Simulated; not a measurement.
**B started on a Si site in diamond Si, 64 atoms, charge +1**

All numbers below come from DFT, PBEsol, PAW, plane waves.

The input as it was run:

```yaml
crystal:
  lattice:
    - [10.865579, 0.000000, 0.000000]
    - [0.000000, 10.865579, 0.000000]
    - [0.000000, 0.000000, 10.865579]
  atoms:
    - { symbol: Si, position: [0.000037, 0.000749, 0.002178] }
    - { symbol: Si, position: [0.998604, 0.001438, 0.499277] }
    - { symbol: Si, position: [0.003567, 0.500423, 0.001779] }
    - { symbol: Si, position: [0.001043, 0.498820, 0.505117] }
    - { symbol: Si, position: [0.502932, 0.001050, 0.002155] }
    - { symbol: Si, position: [0.497935, 0.000783, 0.502121] }
    - { symbol: Si, position: [0.499804, 0.497207, 0.000040] }
    - { symbol: Si, position: [0.121473, 0.127069, 0.127087] }
    - { symbol: Si, position: [0.125971, 0.123350, 0.624043] }
    - { symbol: Si, position: [0.125092, 0.623729, 0.124522] }
    - { symbol: Si, position: [0.124609, 0.625350, 0.626102] }
    - { symbol: Si, position: [0.627084, 0.123605, 0.125892] }
    - { symbol: Si, position: [0.627018, 0.126818, 0.625959] }
    - { symbol: Si, position: [0.625482, 0.625906, 0.127558] }
    - { symbol: Si, position: [0.625476, 0.628459, 0.624944] }
    - { symbol: Si, position: [0.251053, 0.251166, 0.001493] }
    - { symbol: Si, position: [0.249851, 0.250212, 0.500634] }
    - { symbol: Si, position: [0.249178, 0.744952, 0.996058] }
    - { symbol: Si, position: [0.249614, 0.754192, 0.499608] }
    - { symbol: Si, position: [0.748968, 0.247370, 0.998919] }
    - { symbol: Si, position: [0.750924, 0.251387, 0.499534] }
    - { symbol: Si, position: [0.750706, 0.751601, 0.000807] }
    - { symbol: Si, position: [0.748969, 0.748064, 0.499035] }
    - { symbol: Si, position: [0.373792, 0.376910, 0.126826] }
    - { symbol: Si, position: [0.375844, 0.372684, 0.622124] }
    - { symbol: Si, position: [0.374071, 0.873460, 0.122773] }
    - { symbol: Si, position: [0.375092, 0.876439, 0.624978] }
    - { symbol: Si, position: [0.875863, 0.373851, 0.125429] }
    - { symbol: Si, position: [0.873482, 0.372480, 0.624497] }
    - { symbol: Si, position: [0.872901, 0.874059, 0.126499] }
    - { symbol: Si, position: [0.875489, 0.876163, 0.625433] }
    - { symbol: Si, position: [0.255183, 0.001384, 0.253437] }
    - { symbol: Si, position: [0.248487, 0.001985, 0.752439] }
    - { symbol: Si, position: [0.247981, 0.500045, 0.248167] }
    - { symbol: Si, position: [0.251359, 0.501422, 0.747478] }
    - { symbol: Si, position: [0.752167, 0.996834, 0.249013] }
    - { symbol: Si, position: [0.748531, 0.002758, 0.752081] }
    - { symbol: Si, position: [0.751938, 0.503248, 0.251806] }
    - { symbol: Si, position: [0.746089, 0.497740, 0.748738] }
    - { symbol: Si, position: [0.373735, 0.126274, 0.375779] }
    - { symbol: Si, position: [0.375686, 0.121869, 0.875430] }
    - { symbol: Si, position: [0.374422, 0.621623, 0.373355] }
    - { symbol: Si, position: [0.375996, 0.624785, 0.877090] }
    - { symbol: Si, position: [0.874715, 0.125572, 0.372884] }
    - { symbol: Si, position: [0.875277, 0.124770, 0.875925] }
    - { symbol: Si, position: [0.875541, 0.626362, 0.373641] }
    - { symbol: Si, position: [0.873277, 0.624911, 0.871975] }
    - { symbol: Si, position: [0.001921, 0.251310, 0.249048] }
    - { symbol: Si, position: [0.999995, 0.253621, 0.746388] }
    - { symbol: Si, position: [0.002770, 0.748910, 0.254008] }
    - { symbol: Si, position: [0.000106, 0.749155, 0.750193] }
    - { symbol: Si, position: [0.497952, 0.252120, 0.251296] }
    - { symbol: Si, position: [0.499585, 0.248669, 0.752944] }
    - { symbol: Si, position: [0.500411, 0.748240, 0.250513] }
    - { symbol: Si, position: [0.502255, 0.749466, 0.749449] }
    - { symbol: Si, position: [0.123723, 0.375299, 0.375044] }
    - { symbol: Si, position: [0.124305, 0.375068, 0.877729] }
    - { symbol: Si, position: [0.124514, 0.873235, 0.375334] }
    - { symbol: Si, position: [0.123601, 0.873676, 0.873483] }
    - { symbol: Si, position: [0.624112, 0.374313, 0.377511] }
    - { symbol: Si, position: [0.626631, 0.377536, 0.873686] }
    - { symbol: Si, position: [0.627597, 0.874841, 0.374206] }
    - { symbol: Si, position: [0.624495, 0.873341, 0.874551] }
    - { symbol: B, position: [0.501558, 0.499481, 0.498193] }
  symmetry: { detect: false }
kpoints:
  mp_grid: { grid: [1, 1, 1], shift: [0.25, 0.25, 0.25] }
hamiltonian:
  xc: pbesol
total_charge: 1
scf:
  occupations: { method: fermi_dirac, width: 0.01 }
relax:
  f_tol: 0.03
  max_steps: 80
  escape_saddle: false
  adjacent_minimum: "off"
output:
  forces: true
  eigenvalues: true
  populations: true
  charged_corrections: { epsilon: 11.7 }
```

Command:

```sh
dft run in.yaml --threads 32 --pin off --max-ram 171000MiB --runs-dir r --events-out ev --progress --plain --backend cuda --devices 0,
```

Output (machine lines and repeated set-up lines are left out; […] marks rows cut from tables):

```
Pseudopotentials: kind: paw
Functional definition: PBEsol
  exchange = pbesol_x
  correlation = pbesol_c
Crystal: 64 atoms, lattice volume = 1282.799 Å³
Basis set: ecut = 420 eV, 25173 PW (Γ), exchange–correlation on 150×150×150 points (8 copies of the dense FFT grid, shifted against one another)
Bands: 191, of which v1, the nominal top of the filled ones, is band 127 counted from 1 (126 counted from 0)
Symmetry: 1 space group operations
k-points: 1
Non-local potential: Si, projectors of the file, l = 0: 2, l = 1: 2, l = 2: 2
Non-local potential: B, projectors of the file, l = 0: 2, l = 1: 2, l = 2: 1
PAW form: soft (Blöchl's): semilocal exchange-correlation on the pseudo side does not see the compensation charge
PAW frozen core: Si, regenerated for the run's functional, and the local potential with it (the file was generated under x = pbe(κ = 0.804, μ = 0.2195149727645171), c = pbe(β = 0.06672455060314922))
PAW frozen core: B, regenerated for the run's functional, and the local potential with it (the file was generated under x = pbe(κ = 0.804, μ = 0.2195149727645171), c = pbe(β = 0.06672455060314922))
PAW one-centre angular grid: Si, 110 points (default); XC on 64 Gauss nodes
PAW one-centre angular grid: B, 110 points (default); XC on 64 Gauss nodes
Initial density: superposition of atomic densities (neutral atoms scaled as one to the charged cell's electrons: chi_scale 0, normalization atom), corrected by the library's trained network
Initial wavefunctions: pseudopotential atomic-orbital guess
Functional: x = pbesol(κ = 0.804, μ = 0.12345679012345678), c = pbesol(β = 0.046)
SCF iter   1: F=—  HF=-39309.725821 eV  |F-HF|=—  |Δ(HF+E_count)|=         —  Δρ=4.36e-3  dr2=4.11e-1  ethr=1.77e-3  ⟨swp⟩=6.0  Hψ=881  notcnv=0  defer=44
[…]
SCF iter   2: F=—  HF=-39309.666583 eV  |F-HF|=—  |Δ(HF+E_count)|=   5.92e-2  Δρ=2.15e-3  dr2=7.99e-2  ethr=1.62e-4  ⟨swp⟩=2.0  Hψ=226  notcnv=0  defer=57
[…]
SCF 1 converged in 6 iterations: F = -39309.651963 eV  dr2 = 2.25e-5
[…]
relax step   1: F+E_penalty+E_count = -39309.65196290 eV  Δ(F+E_penalty+E_count) = +0.000e0 eV  max|allowed force component| = 1.804e0 eV/Å  Δτ_max = 0.0000 Å  (6 SCF iters, dr2 threshold 2.25e-5 eV, accepted)
Initial density: handed on by an earlier stage of this run
Initial wavefunctions: those handed on with the density
[…]
[…]
SCF 2 converged in 5 iterations: F = -39311.177957 eV  dr2 = 3.48e-5
[…]
relax step   2: F+E_penalty+E_count = -39311.17795669 eV  Δ(F+E_penalty+E_count) = -1.526e0 eV  max|allowed force component| = 8.205e-1 eV/Å  Δτ_max = 0.1973 Å  (5 SCF iters, dr2 threshold 1.00e-4 eV, accepted)
[…]
[…]
relax step   3: F+E_penalty+E_count = -39311.46701137 eV  Δ(F+E_penalty+E_count) = -2.891e-1 eV  max|allowed force component| = 4.001e-1 eV/Å  Δτ_max = 0.1727 Å  (5 SCF iters, dr2 threshold 4.21e-5 eV, accepted)
preconditioner: auto → Resta (q_TF=auto, 2.083 Å⁻¹)  ε∞=5.5  [insulator: Δε(μ)=0.060 eV  Ē_g=7.760 eV  σ=0.010 eV  W_gap=0.90  n_scr=178 (ndim 8)  ℏωp=16.5 eV  f_vac=0.000  D(μ)=18.37/eV (n_scr^D=80)  ε∞_Penn≈5.5]
[…]
SCF 4 converged in 5 iterations: F = -39311.505057 eV  dr2 = 1.86e-6
  greatest PAW one-centre occupation: 0.638 electrons in one spin orbital (limit 2), on the Si atom at site 60 (counted from 0), in its partial waves of l = 0
relax step   4: F+E_penalty+E_count = -39311.50505742 eV  Δ(F+E_penalty+E_count) = -3.805e-2 eV  max|allowed force component| = 6.606e-2 eV/Å  Δτ_max = 0.0495 Å  (5 SCF iters, dr2 threshold 3.31e-5 eV, accepted)
[…]
preconditioner: auto → Resta (q_TF=auto, 2.083 Å⁻¹)  ε∞=5.5  [insulator: Δε(μ)=0.202 eV  Ē_g=7.761 eV  σ=0.010 eV  W_gap=1.00  n_scr=178 (ndim 8)  ℏωp=16.5 eV  f_vac=0.000  D(μ)=0.02/eV (n_scr^D=0)  ε∞_Penn≈5.5]
[…]
SCF 5 converged in 6 iterations: F = -39311.463750 eV  dr2 = 8.98e-8
  greatest PAW one-centre occupation: 0.638 electrons in one spin orbital (limit 2), on the Si atom at site 23 (counted from 0), in its partial waves of l = 0
relax step   5: F+E_penalty+E_count = -39311.46374952 eV  Δ(F+E_penalty+E_count) = +4.131e-2 eV  max|allowed force component| = 2.736e-1 eV/Å  Δτ_max = 0.0252 Å  (6 SCF iters, rejected (line search))
[…]
preconditioner: auto → Resta (q_TF=auto, 2.083 Å⁻¹)  ε∞=5.5  [insulator: Δε(μ)=0.067 eV  Ē_g=7.760 eV  σ=0.010 eV  W_gap=0.93  n_scr=178 (ndim 8)  ℏωp=16.5 eV  f_vac=0.000  D(μ)=12.89/eV (n_scr^D=56)  ε∞_Penn≈5.5]
[…]
SCF iter   5: F=—  HF=-39311.508456 eV  |F-HF|=—  |Δ(HF+E_count)|=   1.16e-3  Δρ=5.86e-6  dr2=1.40e-6  ethr=3.74e-9  ⟨swp⟩=2.0  Hψ=205  notcnv=0  defer=57
SCF iter   6: F=-39311.508456 eV  HF=-39311.508456 eV  |F-HF|=1.04e-8  |Δ(HF+E_count)|=   9.86e-9  Δρ=1.87e-6  dr2=5.76e-8  ethr=3.94e-11  ⟨swp⟩=12.0  Hψ=1162  notcnv=0
SCF 6 converged in 6 iterations: F = -39311.508456 eV  dr2 = 5.76e-8
  greatest PAW one-centre occupation: 0.638 electrons in one spin orbital (limit 2), on the Si atom at site 42 (counted from 0), in its partial waves of l = 0
relax step   6: F+E_penalty+E_count = -39311.50845641 eV  Δ(F+E_penalty+E_count) = -3.399e-3 eV  max|allowed force component| = 1.981e-2 eV/Å  Δτ_max = 0.0049 Å  (6 SCF iters, accepted)
SCF converged after 6 iterations
Free energy (F): -39311.508456 eV
Harris-Foulkes:  -39311.508456 eV  (|F-HF|=1.04e-8)
Internal energy: -39311.504111 eV  (E = F + TS)
E sigma→0 (E₀):  -39311.506284 eV
Entropy (-TS):   -0.004346 eV (-0.068 meV/atom)
Fermi energy:    5.846824 eV
--- Per-component energies (eV) ---
  E_band       = 256.801076
  E_kinetic    = 2554.305687
  E_local      = -1764.825894  (includes V_loc(G=0)·N_el)
  E_nonlocal   = 1644.127728
  E_hartree    = 471.753173
  E_xc         = -3458.691968
  E_vxc        = -2965.024907  (∫ρ·V_xc dr)
  E_paw        = -31505.774672  (= ΣΔE_a)
  E_vpaw       = -155.288671  (= ΣTr[D̂ρ^β])
  E_aug_tail   = 0.000378  (compensation charges beyond the density's cutoff)
  E_ewald      = -7254.401574
  E_core_change = 2.003032  (= ΣΔE_core)
  E_smearing   = -0.004346  (= −TS)
  E_closure    = 0.000000  (closes the sum)
  E_deformation_potential = 12.464345  (in the stress; not in F)
  Σ components = -39311.508456   (vs F -39311.508456, Δ=0.00e0)
--- Forces (eV/Å), atoms counted from 1 ---
  atom   1  Si     0.00512502     0.00489209    -0.01091923
  atom   2  Si     0.00483287     0.00461590    -0.00771051
  atom   3  Si     0.00396762     0.00409443    -0.01035973
  atom   4  Si     0.00562753     0.00559642    -0.01220172
  atom   5  Si     0.00388232     0.00449277    -0.01034085
  atom   6  Si     0.00575365     0.00619690    -0.01209275
  atom   7  Si     0.00585457     0.00577864    -0.01200493
  atom   8  Si    -0.00528537    -0.00642620     0.00873252
  atom   9  Si    -0.00560745    -0.00518441     0.01011044
  atom  10  Si    -0.00621699    -0.00307137     0.01009007
  atom  11  Si    -0.00624321    -0.00543765     0.01016842
  atom  12  Si    -0.00449435    -0.00564518     0.01003010
  atom  13  Si    -0.00596947    -0.00670434     0.00999842
  atom  14  Si    -0.00628904    -0.00634021     0.00998270
  atom  15  Si    -0.00759356    -0.00733576     0.01332712
  atom  16  Si     0.00462871     0.00385383    -0.01003740
  atom  17  Si     0.00475722     0.00426642    -0.01099144
  atom  18  Si     0.00523994     0.00681383    -0.00993136
  atom  19  Si     0.00598895     0.00450224    -0.00767339
  atom  20  Si     0.00626418     0.00533392    -0.01029554
  atom  21  Si     0.00474680     0.00514750    -0.00829233
  atom  22  Si     0.00629772     0.00610037    -0.00996189
  atom  23  Si     0.00736773     0.00733100    -0.01108389
  atom  24  Si    -0.00517056    -0.00607927     0.00939413
  atom  25  Si    -0.00612834    -0.00608709     0.01122900
  atom  26  Si    -0.00539150    -0.00421403     0.00920436
  atom  27  Si    -0.00532445    -0.00461843     0.01235143
  atom  28  Si    -0.00465301    -0.00492525     0.00889111
  atom  29  Si    -0.00449047    -0.00497667     0.01207218
  atom  30  Si    -0.00374645    -0.00473577     0.00846033
  atom  31  Si    -0.00485032    -0.00441917     0.01079056
  atom  32  Si     0.00437586     0.00488574    -0.01021873
  atom  33  Si     0.00497609     0.00441232    -0.01026897
  atom  34  Si     0.00494358     0.00570768    -0.01028227
  atom  35  Si     0.00534070     0.00550073    -0.01043550
  atom  36  Si     0.00558055     0.00551973    -0.00966125
  atom  37  Si     0.00613376     0.00480522    -0.01047995
  atom  38  Si     0.00611918     0.00479129    -0.01044101
  atom  39  Si     0.00703877     0.00410144    -0.01206984
  atom  40  Si    -0.00518725    -0.00594482     0.01126657
  atom  41  Si    -0.00456153    -0.00446775     0.01032028
  atom  42  Si    -0.00549622    -0.00666714     0.01402472
  atom  43  Si    -0.00644488    -0.00539006     0.01095275
  atom  44  Si    -0.00525919    -0.00482284     0.00807446
  atom  45  Si    -0.00543768    -0.00568994     0.01024758
  atom  46  Si    -0.00631235    -0.00559642     0.01195673
  atom  47  Si    -0.00560798    -0.00388978     0.01105508
  atom  48  Si     0.00519568     0.00426149    -0.00954126
  atom  49  Si     0.00517273     0.00356462    -0.00983418
  atom  50  Si     0.00549357     0.00567402    -0.01021673
  atom  51  Si     0.00545092     0.00589620    -0.01034599
  atom  52  Si     0.00620600     0.00387942    -0.01047839
  atom  53  Si     0.00582990     0.00437831    -0.01029088
  atom  54  Si     0.00559637     0.00602715    -0.01035070
  atom  55  Si     0.00388345     0.00657731    -0.01213879
  atom  56  Si    -0.00586145    -0.00480369     0.01159252
  atom  57  Si    -0.00515942    -0.00461877     0.00971465
  atom  58  Si    -0.00513938    -0.00482161     0.00753014
  atom  59  Si    -0.00576554    -0.00455958     0.01069760
  atom  60  Si    -0.00799102    -0.00460613     0.01405947
  atom  61  Si    -0.00578541    -0.00600518     0.01182847
  atom  62  Si    -0.00591173    -0.00551324     0.01198123
  atom  63  Si    -0.00468193    -0.00512706     0.01062557
  atom  64  B      0.01038379     0.00972370    -0.01980792
  max |Σ_I F_I| component: 2.22e-6 eV/Å
--- Charged-cell corrections in eV (Makov–Payne, q = +1.000 e, ε = 11.700) ---
  F (periodic)     = -39311.508456  (uncorrected; the corrections below are reported, never added to it)
  E_corr1          = +0.160690  (monopole, q²α_M/2εL)
  F Makov-Payne    = -39311.347767  (F + E_corr1; no measured alignment; for a localised charge, not one spread in a band: unchecked)
--- Band table (eV) ---
  k-point 0: bands = ["-5.6361", "-5.1052", "-5.0954", "-5.0953", "-4.5941", "-4.5867", "-4.5852", "-4.1465", "-4.0499", "-4.0446", "-4.0427", "-3.6419", "-3.6408", "-3.6210", "-3.6172", "-3.6054", "-3.6052", "-3.4193", "-3.4008", "-3.3985", "-2.9112", "-2.9033", "-2.9025", "-2.5579", "-2.5501", "-2.5467", "-2.3839", "-2.3822", "-2.3646", "-2.3470", "-2.3427", "-2.3363", "-0.8392", "-0.8359", "-0. …
--- Relaxed structure (6 steps of the walk, 5 accepted, 0 SCFs on fresh bases) ---
  F+E_penalty+E_count = -39311.50845641 eV   max|allowed force component| = 1.981e-2 eV/Å
  atoms:
    - { symbol: Si, position: [0.0005445831478553729, 0.00041739189468444223, 0.0001768347469992167] }
    - { symbol: Si, position: [1.0006358518104508, 0.0005479901473386717, 0.4999993820040004] }
    - { symbol: Si, position: [0.0006943265970576483, 0.500309701630583, -0.0002692686698344553] }
    - { symbol: Si, position: [0.0006615029849114166, 0.500381927950249, 0.499935101747901] }
    - { symbol: Si, position: [0.500433491156965, 0.0005923060547466849, -0.0002725429337333262] }
    - { symbol: Si, position: [0.5004962214309869, 0.0005561046377431688, 0.49993125105358166] }
    - { symbol: Si, position: [0.5006336593767444, 0.5005092878868425, -0.00032369106551644283] }
    - { symbol: Si, position: [0.12499382754490204, 0.12486120501324048, 0.1256987695523243] }
    - { symbol: Si, position: [0.1267496563298298, 0.12659423438593326, 0.6248162219110588] }
    - { symbol: Si, position: [0.1263571045206716, 0.6239412144069739, 0.12756668583296712] }
    - { symbol: Si, position: [0.12554690399682786, 0.624594767309728, 0.6257580355015112] }
    - { symbol: Si, position: [0.6240924158416498, 0.1262093816262198, 0.12758226589517552] }
    - { symbol: Si, position: [0.6247579261205709, 0.1253842088320383, 0.6257716769021732] }
    - { symbol: Si, position: [0.6244606890863704, 0.6243115057925316, 0.12695552484009473] }
    - { symbol: Si, position: [0.6089709018727165, 0.6087978196586304, 0.6105961050245308] }
    - { symbol: Si, position: [0.25115619919910104, 0.25105272480687324, -0.00017713578204462508] }
    - { symbol: Si, position: [0.25546445110861665, 0.2553650014891451, 0.5019998079659479] }
    - { symbol: Si, position: [0.25060859291814164, 0.7504741719224692, 1.00002867181263] }
    - { symbol: Si, position: [0.2550158288434293, 0.746017542871356, 0.498493217550648] }
    - { symbol: Si, position: [0.7506039779199819, 0.2504799306806647, 1.000047996865713] }
    - { symbol: Si, position: [0.7461012983908532, 0.2549237998926536, 0.4985165784134004] }
    - { symbol: Si, position: [0.7500836914218663, 0.7499642124891847, -0.0003268224975300997] }
    - { symbol: Si, position: [0.7457013936375317, 0.7455983653715428, 0.5015292857587726] }
    - { symbol: Si, position: [0.3747908122167337, 0.37466212489406686, 0.12723478681619552] }
    - { symbol: Si, position: [0.38971300455990576, 0.3895529176355474, 0.6111507610541728] }
    - { symbol: Si, position: [0.37520987376871745, 0.872973018730247, 0.12740405023681686] }
    - { symbol: Si, position: [0.37430637967930436, 0.8736824433950325, 0.6257997799871128] }
    - { symbol: Si, position: [0.8731107495115245, 0.3750773685613735, 0.12741794091452038] }
    - { symbol: Si, position: [0.8738374571593783, 0.37414089158002156, 0.6258101394165198] }
    - { symbol: Si, position: [0.8744460697617215, 0.8743092412478144, 0.1256603834591698] }
    - { symbol: Si, position: [0.8725891638062894, 0.8724335960612677, 0.624635247380494] }
    - { symbol: Si, position: [0.2511093027769472, 0.0007114917102856681, 0.25042884786119807] }
    - { symbol: Si, position: [0.25065779366540203, 0.0008029000488052874, 0.7498523240517727] }
    - { symbol: Si, position: [0.2554297600969239, 0.5031186415200486, 0.2546034462411183] }
    - { symbol: Si, position: [0.25516412894529, 0.4989922369779452, 0.7449620206069559] }
    - { symbol: Si, position: [0.7503510370156666, 1.0004115762510284, 0.25034534330578845] }
    - { symbol: Si, position: [0.750214225968025, -3.164312990470695e-5, 0.7496945054197144] }
    - { symbol: Si, position: [0.7461975228615759, 0.49850452786497257, 0.25425153831961483] }
    - { symbol: Si, position: [0.7456790960455711, 0.5017514254386632, 0.7447284018392398] }
    - { symbol: Si, position: [0.3749938039454326, 0.12614660864899968, 0.3757606406914988] }
    - { symbol: Si, position: [0.3755168254108674, 0.12674912436354804, 0.8735934151697845] }
    - { symbol: Si, position: [0.3891050583060032, 0.6107453620025605, 0.3905261237851954] }
    - { symbol: Si, position: [0.3742420453960069, 0.6244214348751991, 0.8746683760820785] }
    - { symbol: Si, position: [0.8729157651622923, 0.1265175496490818, 0.376145287401074] }
    - { symbol: Si, position: [0.8747454380012474, 0.12434142712835214, 0.8754619666476687] }
    - { symbol: Si, position: [0.8734633007361048, 0.6241301408260583, 0.3757521658779711] }
    - { symbol: Si, position: [0.8723857930351978, 0.6232649239996338, 0.8736080184410665] }
    - { symbol: Si, position: [0.0007800348430895147, 0.2510089897787555, 0.2504217213083792] }
    - { symbol: Si, position: [1.0009134568366527, 0.2505714497411624, 0.749856243991688] }
    - { symbol: Si, position: [0.0005126919013663231, 0.7502663997509265, 0.25034100243904056] }
    - { symbol: Si, position: [5.6494771961372875e-5, 0.7500949989155865, 0.7496805491465555] }
    - { symbol: Si, position: [0.5031991070111385, 0.25535954046684234, 0.25459873978218195] }
    - { symbol: Si, position: [0.4990959948673435, 0.25506879761331275, 0.7449533525943891] }
    - { symbol: Si, position: [0.4985857108264488, 0.7461104070516514, 0.25423835307591774] }
    - { symbol: Si, position: [0.5018770834123853, 0.7456054856772705, 0.7447265954934607] }
    - { symbol: Si, position: [0.12629404810503814, 0.374816458657711, 0.3757480503271781] }
    - { symbol: Si, position: [0.12691625228981698, 0.3753676124739595, 0.8736049405042929] }
    - { symbol: Si, position: [0.12666540867394804, 0.8727835530863969, 0.3761403511359286] }
    - { symbol: Si, position: [0.124501601771236, 0.8745515865124633, 0.8754486555757399] }
    - { symbol: Si, position: [0.6108891339475231, 0.38895609726026964, 0.39055025678188016] }
    - { symbol: Si, position: [0.6246032857778802, 0.37403757709213803, 0.8746783800568774] }
    - { symbol: Si, position: [0.6242925143507905, 0.8732856599121501, 0.3757511194028038] }
    - { symbol: Si, position: [0.6234539100791512, 0.8722256961351897, 0.8736197250543609] }
    - { symbol: B, position: [0.5002633674440718, 0.5002045628421967, 0.49834749989181615] }
--- Löwdin populations: 64 sites ---
  site symbol       q [e]
     0     Si      3.9455
     1     Si      3.9411
[…]
    62     Si      3.9461
    63      B      3.7413
  spilling = 0.008832 (of n_electrons = 254.000000)
```

Absolute energies hang on the potentials; compare differences alone.

One k point and one spin start were run, so the state needn't be the lowest, and an added charge can sit in a band of the host.

Time: 5.2 s of wall time on one NVIDIA GB300 with 32 processor threads, on a host shared with other runs; peak host memory 1.9 GiB.
